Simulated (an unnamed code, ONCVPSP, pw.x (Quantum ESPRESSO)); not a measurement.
**Equation-of-state test of one ONCV potential (titanium (Ti))**

| Property | Result |
| --- | --- |
| Element | Ti |
| Generator | ONCVPSP 4.0.1.1 (patched build) |
| Type | optimised norm-conserving Vanderbilt (ONCV) |
| Functional | LDA (Perdew-Wang 92) |
| Relativity | scalar-relativistic |
| Frozen core | [Ne] |
| Valence charge | 12 |
| Reference configuration | 3s2 3p6 3d3 4s1 |
| Partial waves | 3s+4s: rc 2.05 bohr, ncon 4, nbas 7, qcut 7.3 1/bohr, 2 projectors; 3p: rc 1.60 bohr, ncon 4, nbas 8, qcut 9.4 1/bohr, 2 projectors, debl 1.6 Ha; 3d: rc 2.10 bohr, ncon 5, nbas 10, qcut 7.9 1/bohr, 2 projectors, debl 1 Ha |
| Local potential | polynomial inside 1.40 bohr (lpopt 1, dvloc0 -1 Ha) |
| Core correction | Teter function fitted to the true core (icmod 2), fcfact 0.3 |

Crystal test: fcc Ti in pw.x 7.5, no spin, 14³ k-points, Fermi–Dirac smearing 0.01 Ry, cutoffs 65/260 Ry. The lattice is a test structure that the element need not adopt, and mesh and smearing are coarse.

pw.x input:

```
&control
  calculation='scf', prefix='x', pseudo_dir='./', outdir='./tmp', tstress=.true., disk_io='low'
/
&system
  ibrav=0, nat=1, ntyp=1, ecutwfc=65, ecutrho=260, nbnd=14,
  occupations='smearing', smearing='fd', degauss=0.01
/
&electrons
  conv_thr=1e-09, mixing_beta=0.4, electron_maxstep=70
/
ATOMIC_SPECIES
Ti 1.0 Ti.UPF
CELL_PARAMETERS angstrom
  0.00000000 2.00365996 2.00365996
  2.00365996 0.00000000 2.00365996
  2.00365996 2.00365996 0.00000000
ATOMIC_POSITIONS crystal
Ti 0.0000 0.0000 0.0000
K_POINTS automatic
14 14 14 0 0 0
```

```bash
pw.x < Ti.scf.in > Ti.scf.out
```

**Question.** How does the run end?

**Answer.** It converges; the pressure is 0.61 GPa against 0.06 GPa from all-electron LAPW. Atomic configuration tests: 2 of 4 tests not solved or not reliable. The log shows:

```
     scf convergence threshold =      1.0E-09
     Exchange-correlation= SLA  PW   NOGX NOGC
     number of k points=   104  Fermi-Dirac smearing, width (Ry)=  0.0100
     iteration #  1     ecut=    65.00 Ry     beta= 0.40
     total energy              =    -124.22548366 Ry
     estimated scf accuracy    <       0.18382110 Ry
     iteration #  2     ecut=    65.00 Ry     beta= 0.40
     total energy              =    -124.24610678 Ry
     estimated scf accuracy    <       0.00853695 Ry
     iteration #  3     ecut=    65.00 Ry     beta= 0.40
     total energy              =    -124.24661130 Ry
     estimated scf accuracy    <       0.00105042 Ry
     iteration #  4     ecut=    65.00 Ry     beta= 0.40
     total energy              =    -124.24669620 Ry
     estimated scf accuracy    <       0.00005902 Ry
     iteration #  5     ecut=    65.00 Ry     beta= 0.40
     total energy              =    -124.24671095 Ry
     estimated scf accuracy    <       0.00000276 Ry
     iteration #  6     ecut=    65.00 Ry     beta= 0.40
     total energy              =    -124.24671140 Ry
     estimated scf accuracy    <       0.00000038 Ry
     iteration #  7     ecut=    65.00 Ry     beta= 0.40
     total energy              =    -124.24671151 Ry
     estimated scf accuracy    <       0.00000001 Ry
     iteration #  8     ecut=    65.00 Ry     beta= 0.40
     total energy              =    -124.24671151 Ry
     estimated scf accuracy    <          2.0E-09 Ry
     iteration #  9     ecut=    65.00 Ry     beta= 0.40
     the Fermi energy is    14.2563 ev
!    total energy              =    -124.24671151 Ry
     estimated scf accuracy    <          4.5E-11 Ry
     smearing contrib. (-TS)   =      -0.00702018 Ry
     The total energy is F=E-TS. E is the sum of the following terms:
     one-electron contribution =     -37.33119740 Ry
     hartree contribution      =      23.45446105 Ry
     xc contribution           =     -23.17913673 Ry
     ewald contribution        =     -87.18381825 Ry
     convergence has been achieved in   9 iterations
          total   stress  (Ry/bohr**3)                   (kbar)     P=        6.13
```

Cost: one of the runs behind this, made with ONCVPSP, needed 4.8 s of wall time on one thread of Arm Neoverse N1. Command: `oncvpsp.x < Ti.dat > Ti.out`. The host was shared with other jobs, which can slow a run.
